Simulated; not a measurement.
All numbers below come from DFT PBE, scalar-relativistic, plane waves, PAW. All cells share a 420 eV cutoff and Γ-centred k meshes spaced at most about 0.3 Å⁻¹ (about 0.25 or finer for metals, 2π included). No spin polarisation.

Each guess is relaxed in cell and atoms at zero pressure, on a coarse mesh first where it starts far from rest and then on a converged one. The steps can't lower the symmetry of the start, but it can rise. Energies are static (0 K, no zero-point motion).

Two unrelaxed guesses for H4RuCl:

Guess 1. (collinear spin from parallel moments)

```
CELL_PARAMETERS angstrom
3.24656 0.00000 0.00000
-1.62328 2.81160 0.00000
0.00000 0.00000 6.76174
ATOMIC_POSITIONS crystal
H 0.33333 0.66667 0.73408
H 0.33333 0.66667 0.26592
H 0.66667 0.33333 0.73408
H 0.66667 0.33333 0.26592
Ru 0.00000 0.00000 0.00000
Cl 0.00000 0.00000 0.50000
```

Guess 2. (collinear spin from parallel moments)

```
CELL_PARAMETERS angstrom
0.00000 3.43822 3.43822
3.43822 0.00000 3.43822
3.43822 3.43822 0.00000
ATOMIC_POSITIONS crystal
H 0.87549 0.37484 0.37484
H 0.37484 0.37484 0.37484
H 0.37484 0.87549 0.37484
H 0.37484 0.37484 0.87549
Ru 0.00000 0.00000 0.00000
Cl 0.75000 0.75000 0.75000
```

Problem. Which guess leads to the lower structure, and by how much?

Solution. Guess 1 ends lower, by 0.66 eV/atom. Guess 1: P6/mmm at 10.3 Å³/atom → P6/mmm at 7.6 Å³/atom; Guess 2: F-43m at 13.5 Å³/atom → F-43m at 7.7 Å³/atom. The shortest distance is 1.68 Å (H–H) in the end of guess 1 and 1.43 Å (H–H) in the end of guess 2. End of guess 1. Conventional cell: a = 3.098 Å, c = 5.500 Å. H has 1 H at 1.68 Å, 3 H at 1.79 Å, 3 Ru at 1.98 Å, 3 H at 2.45 Å and 3 Cl at 2.62 Å; Ru has 12 H at 1.98 Å and 2 Cl at 2.75 Å; Cl has 12 H at 2.62 Å and 2 Ru at 2.75 Å. End of guess 2. Conventional cell: a = 5.703 Å. Around H lie 3 H at 1.43 Å, 3 Ru at 2.33 Å and 3 Cl at 2.45 Å; around Ru lie 12 H at 2.33 Å and 4 Cl at 2.47 Å; Cl has 12 H at 2.45 Å and 4 Ru at 2.47 Å.

Ends held by symmetry can be saddle points. Neither end is the lowest form computed: that has space group P4/mmm (No. 123) and lies 260 meV/atom below the better end. Even the lowest of the cells shown lies +0.47 eV/atom against the elements. With hydrogen, zero-point motion can shift such differences by 10 meV/atom or more. Some candidate types were left out of the draw beforehand, so a known form may be missing.
